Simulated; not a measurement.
Level of theory: DFT PBE, scalar-relativistic, plane waves, PAW. Settings: cutoff 420 eV, Γ-centred meshes spaced at most about 0.3 Å⁻¹, and about 0.25 Å⁻¹ or finer for metals (2π included), Gaussian smearing. No spin polarisation.

Energies over the elements count from the elements' standard structures at the same level, with no fitted energy shifts.

These are static total energies at zero pressure. Only the structures computed here compete, so a lower one can exist. Spin–orbit coupling, which can matter for Hf, is left out.

A search for HfB5 gave 6 distinct relaxed structures. Coordination counts B atoms around Hf (those within 1.25 times the shortest such distance or 1.15 times the sum of covalent radii; a plus sign parts nearer from farther groups). Cells relaxed within their symmetry can be saddle points.

Question: What is the best candidate for HfB5?

Answer: The one with space group P-6m2 (No. 187), reached from: MgIn5 type (P-6m2). It has a = 3.001 Å, c = 6.836 Å, 8.9 Å³/atom, no gap on the mesh. Around Hf lie 8 B at 2.46–2.49 Å and 6 Hf at 3.00 Å; B on a site of symmetry 3m has 1 B at 1.63 Å, 3 B at 1.86 Å and 3 Hf at 2.49 Å; B on a second site of symmetry 3m has 7 B at 1.86–1.98 Å and 1 Hf at 2.46 Å; B on a site of symmetry -6m2 is surrounded by 2 B at 1.63 Å and 6 B at 1.98 Å. Its energy over the elements is −0.12 eV/atom. Whether it is stable depends on the other phases of the system, which aren't compared here. An observed structure of this formula, if there is one, may be missing.

```cif
data_structure
_symmetry_space_group_name_H-M 'P-6m2'
_symmetry_Int_Tables_number 187
_cell_length_a 3.0006
_cell_length_b 3.0006
_cell_length_c 6.8359
_cell_angle_alpha 90.000
_cell_angle_beta 90.000
_cell_angle_gamma 120.000
_cell_volume 53.30
loop_
_atom_site_label
_atom_site_type_symbol
_atom_site_symmetry_multiplicity
_atom_site_Wyckoff_symbol
_atom_site_fract_x
_atom_site_fract_y
_atom_site_fract_z
_atom_site_occupancy
Hf1 Hf 1 f 0.66667 0.33333 0.50000 1
B1 B 2 g 0.00000 0.00000 0.76114 1
B2 B 2 i 0.66667 0.33333 0.85941 1
B3 B 1 a 0.00000 0.00000 0.00000 1
```

Question: How much higher is the P4/mmm structure with 12.3 Å³/atom and coordination Hf 2+8 (reached from: random cell)?

Answer: 0.96 eV/atom. It has no gap on its mesh. It holds B–B nets (shortest 1.65 Å).

Question: How much higher is the P6/mmm structure with 8.0 Å³/atom and coordination Hf 18 (reached from: HoNi5 type (P6/mmm))?

Answer: 0.59 eV/atom. It has the CaCu5 type. It has no gap on its mesh. It holds B–B bonds in all directions (shortest 1.93 Å).
